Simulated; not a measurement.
Method: DFT PBE, scalar-relativistic, plane waves, PAW. All cells share a 420 eV cutoff and Γ-centred k meshes spaced at most about 0.3 Å⁻¹ (about 0.25 or finer for metals, 2π included). No spin polarisation.

Temperature and zero-point effects are left out.

Two relaxed structures of SiSbTe3:

A.

```
CELL_PARAMETERS angstrom
5.26679 0.00000 0.00000
0.00000 5.26679 0.00000
0.00000 0.00000 5.26679
ATOMIC_POSITIONS crystal
Si 0.00000 0.00000 0.00000
Sb 0.50000 0.50000 0.50000
Te 0.50000 0.00000 0.00000
Te 0.00000 0.50000 0.00000
Te 0.00000 0.00000 0.50000
```

B.

```
CELL_PARAMETERS angstrom
4.89474 0.00000 0.00000
-2.44737 4.23897 0.00000
0.00000 0.00000 9.14945
ATOMIC_POSITIONS crystal
Si 0.00000 0.00000 0.50000
Sb 0.33333 0.66667 0.00000
Te 0.66667 0.33333 0.34919
Te 0.66667 0.33333 0.65081
Te 0.00000 0.00000 0.00000
```

Question: Which would you expect to be lower, and how large is the difference?

Answer: A is lower, by 47 meV/atom. A has the cubic perovskite type, space group Pm-3m (No. 221), 29.2 Å³/atom and no gap on its mesh; B has space group P-6m2 (No. 187), 38.0 Å³/atom and no gap. Counting all near atoms (for each partner element, those within 1.25 times its shortest distance or 1.15 times the sum of covalent radii, where it is the nearest in units of that sum or under 1.3; a plus sign parts groups by distance over the sum of covalent radii; the shortest distance is added where it exceeds 1.18 times the sum of covalent radii; a slash parts the counts of unlike sites), A has Si 6, Sb 12 from 3.7 Å, Te 2 and B has Si 6 from 3.1 Å, Sb 3, Te 3/1+3. B holds Te–Te pairs (shortest 2.76 Å); in A the shortest Te–Te distance is 3.72 Å. Even the lower one lies +0.44 eV/atom against the reference forms of the elements (uncorrected), so neither is stable at this level. In A, around Si lie 6 Te at 2.63 Å; Sb is surrounded by 12 Te at 3.72 Å; around Te lie 2 Si at 2.63 Å, 4 Sb at 3.72 Å and 8 Te at 3.72 Å. In B, around Si lie 6 Te at 3.14 Å; Sb is surrounded by 3 Te at 2.83 Å; around Te on a site of symmetry 3m lie 1 Te at 2.76 Å and 3 Si at 3.14 Å; 1 more site not described. Both come from invented guesses. Shaken at random and relaxed again, A falls into a cell with space group Cm (No. 8), 0.33 eV/atom lower and the lowest form computed, so it is a saddle point or a shallow minimum.

Weakly bound directions are ill-defined at this level, which has no dispersion term (P-6m2), and this can change margins and order among such cells. Spin–orbit coupling, which can matter for Sb and Te, is left out. In Pm-3m, P-6m2 an odd number of electrons in the primitive cell allows no gap without spin; a larger cell or a magnetic state could open one. Cells without such a test can be saddle points. Some candidate types were left out of the draw beforehand, so a known form may be missing.
